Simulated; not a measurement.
# Zn3CdSe4: from a guess to a relaxed structure

Computed with DFT PBE, scalar-relativistic, plane waves, PAW. Cutoff 420 eV, Gaussian smearing, Γ-centred meshes. Cell and atoms relax first on a coarse mesh, the cell is then made exact in the group found at 0.06 to 0.08 Å, and last on a converged mesh; the steps can't lower the symmetry of their start. No spin polarisation.

The guess for Zn3CdSe4 was proposed by analogy with related compounds (P-43m, No. 215). Its size is a guess.

```
Zn Cd Se
1.0
     5.75000    0.00000    0.00000
     0.00000    5.75000    0.00000
     0.00000    0.00000    5.75000
Zn Cd Se
3 1 4
Direct
  0.50000 0.50000 0.00000
  0.50000 0.00000 0.50000
  0.00000 0.50000 0.50000
  0.00000 0.00000 0.00000
  0.74000 0.26000 0.74000
  0.26000 0.74000 0.74000
  0.26000 0.26000 0.26000
  0.74000 0.74000 0.26000
```

Energies over the elements count from the elements' standard structures at the same level, with no fitted energy shifts.

**Question.** Describe the relaxed structure.

**Answer.** The symmetry stays P-43m (No. 215). The volume per atom grows by 5.3 %, from 23.8 to 25.0 Å³. The shortest distance goes from 2.46 Å (Zn–Se) to 2.50 Å (Zn–Se). Conventional cell: a = 5.849 Å. Zn is surrounded by 4 Se at 2.50 Å; Cd has 4 Se at 2.64 Å; Se is surrounded by 3 Zn at 2.50 Å and 1 Cd at 2.64 Å.

Space group P-43m (No. 215). a = 5.849 Å, b = 5.849 Å, c = 5.849 Å, α = 90.00°, β = 90.00°, γ = 90.00°
```tsv
atom	site	symmetry	x	y	z
Zn	3c	-42.m	0.5000	0.5000	0.0000
Cd	1a	-43m	0.0000	0.0000	0.0000
Se	4e	.3m	0.7390	0.2610	0.7390
```

**Question.** How does it come out in energy, and is it a metal?

**Answer.**

| Property | Result |
| --- | --- |
| Formation energy | −0.681 eV/atom |
| Gap on the 6×6×6 mesh of the 8-atom cell | 0.92 eV |

It lies below the elements, which doesn't yet make it stable against other compounds or structures.

The last run used Gaussian smearing of 0.02 eV. Kohn–Sham gaps at this level usually fall short of measured ones. The reference form of Se is held partly by dispersion forces, which this level lacks. A structure relaxed within its symmetry needn't be a true minimum.

Timing: of two of the runs behind this (PBE cell relaxation; inputs of 8 atoms), the shorter needed 9.9 s of wall time and the longer 49 s, on one thread of Intel Xeon 6975P-C (Granite Rapids). Launch command: `dft run input.yaml --threads 1 --pin off --max-ram 2560MiB --backend cpu --events-out ev --progress --plain --runs-dir out`. The hosts were shared, so the times are rough. The program was a development build.
